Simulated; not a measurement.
CdO in the zincblende structure, relaxed with r2SCAN in a PAW code. The symmetry is F-43m (No. 216, cubic); conventional cell a = 5.071 Å, 16.30 Å³ an atom. Cd has 4 O at 2.20 Å; O has 4 Cd at 2.20 Å.

The axes x, y and z are those of this cell:
```yaml
crystal:
  lattice:
    - [0.00000, 2.53572, 2.53572]
    - [2.53572, 0.00000, 2.53572]
    - [2.53572, 2.53572, 0.00000]
  atoms:
    - { symbol: Cd, position: [0.00000, 0.00000, 0.00000] }
    - { symbol: O, position: [0.25000, 0.25000, 0.25000] }
```

Unstrained: The HSE06 gap is direct at Γ: 0.990 eV. Meshes: HSE06 6×6×6. Strains are changes of length per length, and xy shears are angles. After each strain the atoms were relaxed again with r2SCAN within the symmetry that the strain leaves, so tilts or polar shifts that break it weren't tested; points keep the names that they have in the unstrained zone. The calculation is spin-unpolarised, and the structure need not be a phase that has been made.

Task: Estimate what epitaxial -1.64 % in the xy plane, free normal strain +2.86 % does to the gap.

Result: HSE06: the gap goes from 0.990 to 0.957 eV (-0.033 eV); with HSE06 the top three valence levels at Γ, degenerate before, become 2+1 from the top over 112 meV.

Task: Estimate what xy shear, engineering strain (angle) +1.5 % does to the gap.

Result: HSE06: the gap goes from 0.990 to 0.986 eV (-0.004 eV).

Task: For epitaxial -0.54 % in the plane normal to [111], how far does the free direction move, and what happens to the gap?

Result: The normal strain at zero normal stress is +0.69 %, 1.27 of the in-plane strain with the sign turned. HSE06: the gap goes from 0.990 to 0.988 eV (-0.002 eV).

Spin-orbit coupling is left out.

The meshes of the hybrids are coarse, so their gaps aren't converged to the digits shown.

The splittings at Γ are without spin-orbit coupling, which regroups them where it is of like size or larger.

Timing: 4 timed runs behind this (HSE06 single point; inputs of 2 atoms) needed 20 to 72 s of wall time each, on 2 to 4 threads (processor not recorded). Launch command of the longest: `dft run input.yaml --threads 2 --pin off --max-ram 2211MiB --backend cpu --events-out ev --progress --plain --runs-dir out`. The program was a development build.
